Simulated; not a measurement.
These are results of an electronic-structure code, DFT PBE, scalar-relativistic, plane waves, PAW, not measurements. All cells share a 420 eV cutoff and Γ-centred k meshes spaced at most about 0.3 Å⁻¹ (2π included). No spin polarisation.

All energies are static (0 K, no zero-point motion).

Two forms of HfH₃F were relaxed alike.

1.

```
Hf H F
1.0
     2.12501    1.22688    2.61766
    -2.12501    1.22688    2.61766
     0.00000   -2.45375    2.61766
Hf H F
1 3 1
Direct
  0.96339 0.96339 0.96339
  0.85040 0.30916 0.30916
  0.30916 0.85040 0.30916
  0.30916 0.30916 0.85040
  0.69284 0.69284 0.69284
```

2.

```
Hf H F
1.0
     3.03545    0.00000    0.00000
     0.00000    2.84496    3.69398
     0.00000   -2.84496    3.69398
Hf H F
1 3 1
Direct
  0.00000 0.05402 0.05402
  0.00000 0.31100 0.31100
  0.50000 0.33444 0.94122
  0.50000 0.94122 0.33444
  0.50000 0.85554 0.85554
```

Question: Which would you expect to be lower, and how large is the difference?

Answer: Cell 2 is lower, by 56 meV/atom. Cell 1 has space group R3m (No. 160), 8.2 Å³/atom and a gap of 1.78 eV on its mesh; cell 2 has space group Amm2 (No. 38), 12.8 Å³/atom and a gap of 2.08 eV. Counting F or H atoms around Hf (for each partner element, those within 1.25 times its shortest distance or 1.15 times the sum of covalent radii, where it is the nearest in units of that sum or under 1.3; a plus sign parts groups by distance over the sum of covalent radii), cell 1 has Hf 4+3 and cell 2 has Hf 7. In cell 1, around Hf lie 3 H at 1.89 Å, 1 F at 2.12 Å, 6 H at 2.40 Å and 3 F at 2.50 Å; H is surrounded by 1 Hf at 1.89 Å, 2 H at 1.95 Å, 1 F at 2.08 Å, 2 H at 2.30 Å, 2 F at 2.36 Å and 2 Hf at 2.40 Å; F is surrounded by 3 H at 2.08 Å, 1 Hf at 2.12 Å, 6 H at 2.36 Å and 3 Hf at 2.50 Å. In cell 2, around Hf lie 5 H at 1.90–1.98 Å, 2 F at 2.11 Å and 2 Hf at 3.04 Å; H on a site of symmetry mm2 is surrounded by 1 Hf at 1.90 Å and 4 H at 2.28 Å; F has 2 Hf at 2.11 Å and 4 H at 2.36–2.37 Å; 1 more site not described. Both come from invented guesses. Shaken at random and relaxed again, cell 2 falls into a cell with space group Cm (No. 8), 299 meV/atom lower and the lowest form computed, so it is a saddle point or a shallow minimum.

No dispersion correction is applied, so the spacing and binding between layers, chains or molecules are poorly described (Amm2), and this can change margins and order among such cells. These runs have no spin–orbit coupling, which can matter for Hf. Kohn–Sham gaps at this level usually fall short of measured ones. With hydrogen, zero-point motion can shift such differences by 10 meV/atom or more. Cells without such a test can be saddle points. Some types were kept out of the candidates beforehand, so the set may lack a known form.
